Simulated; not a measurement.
All numbers below come from DFT PBE, scalar-relativistic, plane waves, PAW. All cells share a 420 eV cutoff and Γ-centred k meshes spaced at most about 0.3 Å⁻¹ (about 0.25 or finer for metals, 2π included). Collinear spin in cells that started with moments and kept them past the coarse steps, no spin elsewhere.

Each of these unrelaxed guesses is relaxed in cell and atoms within its symmetry. A guess keeps its type if space group and coordination stay and the shape of the cell changes little (axis ratios within about 15 %, angles within 6°); the volume may change.

1. InBiO

Space group Cmmm (No. 65). a = 5.367 Å, b = 10.428 Å, c = 5.304 Å, α = 90.00°, β = 90.00°, γ = 90.00°
| atom | site | symmetry | x | y | z |
| --- | --- | --- | --- | --- | --- |
| In | 2b | mmm | 0.5000 | 0.0000 | 0.0000 |
| Bi | 2a | mmm | 0.0000 | 0.0000 | 0.0000 |
| O | 2c | mmm | 0.5000 | 0.0000 | 0.5000 |

2. ZrHCl4 (collinear spin from parallel moments)

Space group F-43m (No. 216). a = 8.159 Å, b = 8.159 Å, c = 8.159 Å, α = 90.00°, β = 90.00°, γ = 90.00°
| atom | site | symmetry | x | y | z |
| --- | --- | --- | --- | --- | --- |
| Zr | 4b | -43m | 0.5000 | 0.0000 | 0.0000 |
| H | 4c | -43m | 0.2500 | 0.2500 | 0.2500 |
| Cl | 16e | .3m | 0.1233 | 0.1233 | 0.8767 |

3. GaAsSe3

Space group P6_3/mmc (No. 194). a = 4.383 Å, b = 4.383 Å, c = 15.240 Å, α = 90.00°, β = 90.00°, γ = 120.00°
```
atom  site  symmetry       x       y       z
  Ga    2c      -6m2  0.6667  0.3333  0.7500
  As    2a      -3m. 0.0000  0.0000  0.5000
  Se    4f       3m. 0.6667  0.3333  0.5790
  Se    2b      -6m2  0.0000  0.0000  0.7500
```

Problem. Which guesses survive the relaxation?

Solution. Guesses 2 and 3 keep their type.

```csv
guess,kept,start group,end group,V start (Å³/atom),V end,"b/a and c/a, end over start",nearest neighbours start,nearest neighbours end
1,no,Cmmm,P4/mmm,49.5,26.9,-,"Bi 2, In 4, O 2","Bi 4, In 2, O 2"
2,yes,F-43m,F-43m,22.6,20.3,"1.00, 1.00","Cl 6, H 16, Zr 16","Cl 6, H 16, Zr 16"
3,yes,P6_3/mmc,P6_3/mmc,25.4,24.9,"1.00, 1.10","As 6, Ga 5, Se 3/4","As 6, Ga 5, Se 3/4"
```

Neighbours count within 15 % of an atom's shortest distance; end groups are read at 0.02 Å (0.05 Å in metals).

Spin–orbit coupling, which can matter for Bi, is left out. Another magnetic order may lie lower. Cells relaxed within their symmetry can be saddle points.

In counts of neighbours, a slash parts the counts of unlike sites.

Time and hardware: 3 of the runs behind this (PBE cell relaxation; inputs of 3 to 10 atoms) needed 74 s to 15 min of wall time each, on one thread of various Arm Neoverse processors. Launch command: `dft run input.yaml --threads 1 --pin off --max-ram 2560MiB --backend cpu --events-out ev --progress --plain --runs-dir out`. The hosts were shared, so the times are rough. The program was a development build.
